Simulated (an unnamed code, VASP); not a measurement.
## Mn in VASP and in the unnamed code

INCAR

```
PREC = Accurate
ENCUT = 600
EDIFF = 1E-6
ISMEAR = 0
SIGMA = 0.1
LREAL = False
LASPH = True
NELM = 100
ALGO = Fast
ISIF = 3
LWAVE = False
LCHARG = False
GGA = PE
IBRION = 2
NSW = 100
EDIFFG = -0.01
```

File KPOINTS:

```
regular mesh
0
Gamma
  14 14 14
```

POSCAR

```
Mn
1.0
    0.0000000000      2.4594973184      2.4594973184
    2.4594973184      0.0000000000      2.4594973184
    2.4594973184      2.4594973184      0.0000000000
Mn
2
Direct
    0.5000000000      0.5000000000      0.5000000000
    0.7500000000      0.7500000000      0.7500000000
```

Input for the unnamed code:

```yaml
crystal:
  lattice:
    - [0.0, 2.4594973184, 2.4594973184]
    - [2.4594973184, 0.0, 2.4594973184]
    - [2.4594973184, 2.4594973184, 0.0]
  atoms:
    - { symbol: Mn, position: [0.5, 0.5, 0.5] }
    - { symbol: Mn, position: [0.75, 0.75, 0.75] }
basis:
  ecutwfc: 420
kpoints:
  mp_grid: { grid: [14, 14, 14] }
hamiltonian:
  xc: pbe
scf:
  occupations: { method: gaussian, width: 0.1 }
output:
  forces: true
  stress: true
  eigenvalues: true
relax:
  adjacent_minimum: "off"
  f_tol: 0.01
  max_steps: 80
  cell: { stress_tol: 0.05 }
```

Alike in both runs: task relaxation of cell and atoms; functional PBE; k mesh 14 × 14 × 14; occupations gaussian, width 0.1 eV; no spin polarisation.

|  | VASP | unnamed code |
| --- | --- | --- |
| version | VASP 6.6.1 | unnamed code |
| potentials or method | VASP PAW PBE potentials, release 64 (Mn_pv) | scalar-relativistic, plane waves, PAW |
| plane-wave cutoff (eV) | 600 | 420 |
| valence electrons in the cell | 26 | 30 |

The unnamed code gave:

```
gap on the k mesh at the Fermi level, each at its own relaxed structure (eV) : none
relaxed volume (Å³/atom)                                                     : 15.17
relaxed cell length with the largest relative difference (Å)                 : 3.501
energy change over the relaxation (meV/atom)                                 : -3
```

What did VASP give for the same quantities?

gap on the k mesh at the Fermi level, each at its own relaxed structure (eV): none; relaxed volume (Å³/atom): 15.22; relaxed cell length with the largest relative difference (Å): 3.505; energy change over the relaxation (meV/atom): -4.

A gap of «none» marks a metal or a gap that the smearing closes. The two sets of potentials don't hold the same shells in valence.

Caveats: the run has no spin polarisation. Spin polarisation is off, so any magnetic state and its effect on volume and gap are missing.
